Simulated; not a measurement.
A single layer of W2NCl2 after relaxation (a trial structure of the M2XT2 hcp type):

```
CELL_PARAMETERS angstrom
3.11085 0.00000 0.00000
-1.55543 2.69408 0.00000
0.00000 0.00000 35.85688
ATOMIC_POSITIONS crystal
W 0.33333 0.66667 0.50570
W 0.66667 0.33333 0.44252
N 0.00000 0.00000 0.47411
Cl 0.00000 0.00000 0.55857
Cl 0.00000 0.00000 0.38965
```

The calculation used DFT PBE+D3(BJ), scalar-relativistic, plane waves, PAW. Settings: cutoff 420 eV, Γ-centred mesh 15×15×1 on the computed 5-atom cell, Gaussian smearing of 0.10 eV; no spin polarisation. No periodic images along c.

```json
{
  "Band gap on the sampled k points": "none (metal)",
  "Work function": "4.22 eV",
  "Bader charges (e)": "W1 1.33, W2 1.33, N3 -1.54, Cl4 -0.55, Cl5 -0.55"
}
```

Spin-orbit coupling is left out, which matters for the bands of heavy elements. Spin polarisation was left out, and a magnetic state may lie lower.

Cost: the PBE+D3(BJ) single point behind this (5 atoms in its input) took 1.7 min of wall time on one thread (processor not recorded). The program was a development build.
